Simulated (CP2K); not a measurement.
# How the settings of CP2K move a run on TlSbSe₂

Simulated with CP2K 2026.2. This is a test of settings. The cell was built from a prototype and was relaxed with r2SCAN in plane waves (unnamed code). It may be hypothetical. All runs are without spin polarisation.

Space group R-3m (No. 166), trigonal; a = 4.191 Å, c = 22.718 Å in the conventional setting, 28.80 Å³ an atom. Tl has 6 Se at 3.26 Å; Sb has 6 Se at 2.90 Å; Se has 3 Sb at 2.90 Å and 3 Tl at 3.26 Å.

The base run uses PBE in the DZVP-MOLOPT-SR basis.

```
&GLOBAL
 PROJECT run
 RUN_TYPE ENERGY_FORCE
 PRINT_LEVEL LOW
&END GLOBAL
&FORCE_EVAL
 METHOD QS
 STRESS_TENSOR ANALYTICAL
 &DFT
  BASIS_SET_FILE_NAME BASIS_MOLOPT
  POTENTIAL_FILE_NAME GTH_POTENTIALS
  &QS
   EXTRAPOLATION USE_GUESS
  &END QS
  &MGRID
   CUTOFF 350
   REL_CUTOFF 50
  &END MGRID
  &XC
   &XC_FUNCTIONAL PBE
   &END XC_FUNCTIONAL
  &END XC
  &KPOINTS
   SCHEME MONKHORST-PACK 5 5 5
   SYMMETRY F
   FULL_GRID F
  &END KPOINTS
  &SCF
   ADDED_MOS 10
   EPS_SCF 1e-6
   MAX_SCF 80
   &DIAGONALIZATION
   &END DIAGONALIZATION
   &MIXING
    METHOD BROYDEN_MIXING
    ALPHA 0.3
   &END MIXING
   &SMEAR
    METHOD FERMI_DIRAC
    ELECTRONIC_TEMPERATURE [K] 232
   &END SMEAR
   &PRINT
    &ITERATION_INFO
    &END ITERATION_INFO
   &END PRINT
  &END SCF
  &PRINT
   &BAND_STRUCTURE
    FILE_NAME bands.bs
    ADDED_MOS 6
    &KPOINT_SET
     UNITS B_VECTOR
     SPECIAL_POINT 0.00000000 0.00000000 0.00000000
     NPOINTS 0
    &END KPOINT_SET
    &KPOINT_SET
     UNITS B_VECTOR
     SPECIAL_POINT 0.50000000 0.50000000 0.50000000
     NPOINTS 0
    &END KPOINT_SET
    &KPOINT_SET
     UNITS B_VECTOR
     SPECIAL_POINT 0.81631407 0.18368593 0.50000000
     NPOINTS 0
    &END KPOINT_SET
    &KPOINT_SET
     UNITS B_VECTOR
     SPECIAL_POINT 0.50000000 -0.18368593 0.18368593
     NPOINTS 0
    &END KPOINT_SET
    &KPOINT_SET
     UNITS B_VECTOR
     SPECIAL_POINT 0.50000000 0.00000000 0.00000000
     NPOINTS 0
    &END KPOINT_SET
    &KPOINT_SET
     UNITS B_VECTOR
     SPECIAL_POINT 0.34184297 -0.34184297 0.00000000
     NPOINTS 0
    &END KPOINT_SET
    &KPOINT_SET
     UNITS B_VECTOR
     SPECIAL_POINT 0.65815703 0.00000000 0.34184297
     NPOINTS 0
    &END KPOINT_SET
    &KPOINT_SET
     UNITS B_VECTOR
     SPECIAL_POINT 0.50000000 0.00000000 0.50000000
     NPOINTS 0
    &END KPOINT_SET
    &KPOINT_SET
     UNITS B_VECTOR
     SPECIAL_POINT -0.01627600 0.00000000 0.01627600
     NPOINTS 0
    &END KPOINT_SET
   &END BAND_STRUCTURE
  &END PRINT
 &END DFT
 &SUBSYS
  &CELL
   A 7.94992793 0.00000000 0.00000000
   B 6.84503694 4.04312050 0.00000000
   C 6.84503694 1.87058972 3.58437129
  &END CELL
  &COORD
   SCALED
   Tl 1.00000000 0.00000000 0.00000000
   Sb 0.50000000 0.50000000 0.50000000
   Se 0.23727749 0.23727749 0.23727749
   Se 0.76272251 0.76272251 0.76272251
  &END COORD
  &KIND Tl
   BASIS_SET DZVP-MOLOPT-SR-GTH
   POTENTIAL GTH-PBE
  &END KIND
  &KIND Sb
   BASIS_SET DZVP-MOLOPT-SR-GTH
   POTENTIAL GTH-PBE
  &END KIND
  &KIND Se
   BASIS_SET DZVP-MOLOPT-SR-GTH
   POTENTIAL GTH-PBE
  &END KIND
 &END SUBSYS
 &PRINT
  &STRESS_TENSOR
  &END STRESS_TENSOR
  &FORCES
  &END FORCES
 &END PRINT
&END FORCE_EVAL
```

Command: `cp2k.psmp -i run.inp`. It took 30 s on 2 threads of Arm Neoverse V1, with other jobs on the host, peak memory 0.58 GiB.

It converged with a level spacing of 0.02 eV, too small to call a gap and a pressure of 1.39 GPa (positive in compression). 

Each further run moved one setting: CUTOFF (density grid cutoff in Ry); ALPHA (mixing weight); KPOINTS (Monkhorst-Pack mesh). Changes are from the base run, which isn't itself converged in every setting; energies of another Hamiltonian, functional, basis or charge aren't compared, and those at a high electronic temperature are mostly its entropy term. CP2K's gap is over the listed points.

| setting | how it ended | gap change (eV) | energy change (meV/atom) | pressure change (GPa) | time (s) |
| --- | --- | --- | --- | --- | --- |
| CUTOFF = 1000 | converged | 0.00 | 0.0 | 0.00 | 74 |
| CUTOFF = 280 | converged | 0.00 | 0.0 | 0.00 | 29 |
| ALPHA = 0.05 | converged | 0.00 | 0.0 | 0.00 | 40 |
| KPOINTS = 7x7x7 | converged | 0.01 | 2.9 | 0.12 | 35 |
| KPOINTS = 3x3x3 | converged | 0.00 | -18.9 | -0.65 | 27 |
| CUTOFF = 60 (poor on purpose) | converged | 0.02 | -113.7 | 1.42 | 27 |

CUTOFF = 1000 changes nothing that matters here. CUTOFF = 280 changes nothing that matters here. ALPHA = 0.05 changes nothing that matters here.

Spin-orbit coupling is left out; in compounds of Pb, Bi, Tl or Hg it can lower a gap by up to about 1 eV, split its edges or invert the bands.
